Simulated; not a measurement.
## Ta$_{2}$S: single run

The input file (plane waves):

```yaml
crystal:
  lattice:
    - [0.0, 3.450485, 3.450485]
    - [3.450485, 0.0, 3.450485]
    - [3.450485, 3.450485, 0.0]
  atoms:
    - { symbol: Ta, position: [0.25, 0.25, 0.25] }
    - { symbol: Ta, position: [0.75, 0.75, 0.75] }
    - { symbol: S, position: [0.0, 0.0, 0.0] }
  symmetry: { detect: false }
kpoints:
  mp_grid: { grid: [5, 5, 5], shift: [0, 0, 0] }
magnetization:
  spin_polarized: false
scf:
  occupations: { method: tetrahedron }
hamiltonian:
  pseudopotentials: { kind: paw }
  xc: pbe
  hubbard: { sites: [{ species: Ta, l: d, u_eff: 5.0 }], double_counting: fll }
basis:
  ecutwfc: 420
output:
  forces: true
  stress: true
  eigenvalues: true
```

Launch command:

```bash
dft run input.yaml --threads 1 --pin off --max-ram 2560MiB --backend cpu --events-out ev --progress --plain --runs-dir out
```

Origin of the cell: a known structure type with other elements, at an estimated volume, so it need not be a known compound.

Output (shortened):

```
SCF iter   1: F=—  HF=-20750.444632 eV  Δρ=3.67e-2  dr2=1.11e0
SCF iter   2: F=—  HF=-20751.020516 eV  Δρ=2.63e-2  dr2=3.99e-1
SCF iter   3: F=—  HF=-20752.221986 eV  Δρ=1.59e-2  dr2=1.19e-1
SCF iter   4: F=—  HF=-20752.432991 eV  Δρ=8.09e-3  dr2=8.01e-2  defer=1
SCF iter   5: F=—  HF=-20752.479964 eV  Δρ=2.25e-3  dr2=8.65e-3
SCF iter   6: F=—  HF=-20752.480150 eV  Δρ=9.67e-4  dr2=2.19e-3
SCF iter   7: F=—  HF=-20752.478775 eV  Δρ=3.41e-4  dr2=1.01e-4
SCF iter   8: F=—  HF=-20752.479400 eV  Δρ=1.66e-4  dr2=4.51e-5
SCF iter   9: F=—  HF=-20752.479216 eV  Δρ=6.85e-5  dr2=7.30e-6
SCF iter  10: F=—  HF=-20752.479294 eV  Δρ=1.81e-5  dr2=4.62e-7
SCF iter  11: F=-20752.479319 eV  HF=-20752.479319 eV  Δρ=1.93e-6  dr2=3.42e-9
SCF 1 converged in 11 iterations: F = -20752.479319 eV  dr2 = 3.42e-9
SCF converged after 11 iterations
Stability not checked: this state was not tested for a lower state beside it, because cold or Methfessel-Paxton smearing, or corrected tetrahedra, fill the levels in a way that the test cannot read (fill_not_monotonic; […]
Free energy (F): -20752.479319 eV
Harris-Foulkes:  -20752.479319 eV  (|F-HF|=1.10e-9)
Internal energy: -20752.476236 eV  (E = F + TS)
E sigma→0 (E₀):  -20752.479319 eV
Entropy (-TS):   -0.003083 eV (-1.028 meV/atom)
Fermi energy:    9.966154 eV
--- Per-component energies (eV) ---
  E_band       = -460.147724
  E_kinetic    = 820.327514
  E_local      = -1947.717228  (includes V_loc(G=0)·N_el)
  E_nonlocal   = 53.676816
  E_hartree    = 662.945964
  E_xc         = -524.208519
  E_vxc        = -482.323318  (∫ρ·V_xc dr)
  E_hubbard    = 7.096893  (on-site DFT+U / exact-exchange correction)
  E_vhub       = -3.791482  (the Hubbard potential's part of the band-sum identity)
  E_paw        = -17390.281353  (= ΣΔE_a)
  E_vpaw       = -226.214307  (= ΣTr[D̂ρ^β])
  E_aug_tail   = 0.000289  (compensation charges beyond the density's cutoff)
  E_ewald      = -2434.316612
  E_smearing   = -0.003083  (= −TS)
  Σ components = -20752.479319   (vs F -20752.479319, Δ=0.00e0)
--- Forces (eV/Å), atoms counted from 1 ---
  atom   1  Ta    -0.000002     0.000000    -0.000002
  atom   2  Ta     0.000001     0.000000     0.000001
  atom   3  S      0.000000    -0.000001     0.000000
  max |Σ_I F_I| component: 8.99e-8 eV/Å
--- Stress (GPa, compression-positive) ---
      -16.508441       0.000007       0.000001
        0.000007     -16.508440       0.000009
        0.000000       0.000009     -16.508440
  P = ⅓ Tr σ = -16.5084 GPa (-165.084 kbar)
Occupation matrices written to <dir>
```

Caveats: forces and stress under tetrahedra may miss the slope of the energy; no moments, though an odd count or open d shells may carry them; no spin-orbit coupling, though heavy elements are present; the k mesh is coarse if the cell is a metal.

The run took 18 s of wall time on 1 CPU thread(s) of a shared host, from the program's own first density.
